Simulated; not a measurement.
**LuCd3, a known structure type with other elements, at an estimated volume**

```xyz
8
Lattice="3.5872 5.3341 0.0242 3.6171 -5.3543 0.0029 -0.0181 -0.0097 -4.8560" Properties=species:S:1:pos:R:3 pbc="T T T"
Cd    1.9639    0.6002   -3.3445
Cd    5.9876   -1.0503   -1.1723
Cd    1.2791   -1.1768   -1.0272
Cd    5.7633    0.8893   -3.4754
Lu    3.2494   -1.7961   -3.6041
Lu    3.4207    1.6356   -1.1152
Cd    3.6219    3.7796   -3.7632
Cd    3.4683   -3.4119   -1.6296
```

Level: r2SCAN, no spin polarisation; 500 eV; 3×3×4 Γ-centred mesh; gaussian occupations (width 0.2067 eV); the program, fixed geometry.

(1) What does the stress say?

(2) Which atom feels the largest force, and which way?

(3) Is it stable against the elements?

(4) Metal or insulator?

(5) What do density and ELF say about some of the short contacts?

Origin: a known structure type with other elements, at an estimated volume, so it need not be a known compound. Caveats: the k mesh is coarse if the cell is a metal; atoms or cell far from equilibrium; wide smearing.

## Answers

(1) The pressure is 7.9 GPa (compression positive), so with the atoms held at these fractions the cell would first expand; the forces are large, so a full relaxation may end otherwise. The principal stresses 4.2, 8.0, 11.4 GPa differ, so its shape would change too.

(2) The largest is on Cd3: 4.66 eV/Å, components (4.00, 1.03, -2.15). It makes 149° with the line to a nearest neighbour, Cd7 at 2.46 Å, pointing away from it.

(3) 0.23 eV an atom against the elements' usual phases (free molecules for gases, crystals otherwise, with no correction for O₂ or N₂), so at this geometry it isn't bound against them. Relaxing would lower it.

(4) It is a metal, with about 3.7 states/eV a cell as the mean within 0.25 eV of the Fermi level.

(5) Cd–Cd at 2.46 Å: least valence density 0.47 e/Å³ and ELF 0.20 there. Lu–Cd at 2.56 Å: least valence density 0.38 e/Å³ and ELF 0.16 there. These are pseudo-fields; inside the PAW spheres they differ from the all-electron ones.

Run time: the run behind this (8 atoms in its input) needed 2.8 min (wall time) on one thread (processor not recorded). The program was a development build.
